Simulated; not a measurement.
**Relaxing Al₂Te₃**

Theory: DFT r2SCAN, scalar-relativistic, plane waves, PAW. Cutoff 500 eV, Γ-centred k mesh, Gaussian smearing, no spin polarisation in the final step.

Al₂Te₃ was placed on the A-type sesquioxide structure type (P-3m1, No. 164), with Al in place of La, Te in place of O, at a guessed volume.

```xyz
5
Lattice="4.9365 0.0000 0.0000 -2.4683 4.2751 0.0000 0.0000 0.0000 7.6804" Properties=species:S:1:pos:R:3 pbc="T T T"
Al    0.0000    2.8501    1.8817
Al    2.4683    1.4250    5.7987
Te    0.0000    0.0000    0.0000
Te    0.0000    2.8501    4.9539
Te    2.4683    1.4250    2.7265
```

Steps on the 6×6×2 mesh (5 atoms). 12 of 15 steps are shown, and the free energy counts from the last. Trial steps that were taken back and renewals of the plane-wave basis can be among the rows.

```csv
step,ΔF (meV/atom),V (Å³/atom),P (GPa),largest force component (eV/Å)
1,606.0,32.42,-5.59,0.120
2,491.2,29.06,-2.04,0.252
4,234.7,26.30,1.64,0.598
5,112.7,25.85,2.21,0.061
6,60.5,25.79,1.69,0.477
7,26.3,26.46,0.98,0.271
9,15.5,27.09,0.58,0.069
10,9.1,27.48,0.30,0.054
11,5.5,28.11,-0.06,0.039
12,1.6,28.11,0.14,0.040
14,0.1,28.65,0.07,0.016
15,0.0,28.65,0.07,0.016
```

A final relaxation ran on a 12×12×4 mesh. The relaxed crystal, P-3m1 (No. 164):

```cif
data_structure
_symmetry_space_group_name_H-M 'P-3m1'
_symmetry_Int_Tables_number 164
_cell_length_a 4.0065
_cell_length_b 4.0065
_cell_length_c 10.5438
_cell_angle_alpha 90.000
_cell_angle_beta 90.000
_cell_angle_gamma 120.000
_cell_volume 146.58
loop_
_atom_site_label
_atom_site_type_symbol
_atom_site_symmetry_multiplicity
_atom_site_Wyckoff_symbol
_atom_site_fract_x
_atom_site_fract_y
_atom_site_fract_z
_atom_site_occupancy
Al1 Al 2 d 0.33333 0.66667 0.18153 1
Te1 Te 1 a 0.00000 0.00000 0.00000 1
Te2 Te 2 d 0.33333 0.66667 0.68886 1
```

For Al₂Te₃, the volume per atom is 29.3 Å³, the density is 4.9 g/cm³ and the energy over the elements is -0.43 eV/atom. The gap on the 12×12×4 mesh is 0 eV (a metal).

Formation energies are uncorrected and refer to the elements' standard structures at the same level.

The final run used a 12×12×4 mesh on its 5-atom cell and 0.10 eV smearing. The k mesh leaves about 4 meV/atom of noise in metals. No dispersion correction is applied, so the spacing between layers, chains or molecules is poorly fixed, and with it the volume and density. Spin–orbit coupling is left out.

Symmetry constrained the relaxation, so the result can be a saddle point.

Time and hardware: 5 timed runs behind this needed 4.1 s to 1.8 min of wall time each (median 20 s), on one thread (processor not recorded). Among them: r2SCAN single point, 9.8 s; r2SCAN cell relaxation (2 runs), 92 s to 1.8 min each. The times give a sense of scale, and aren't a controlled comparison. The program was a development build.
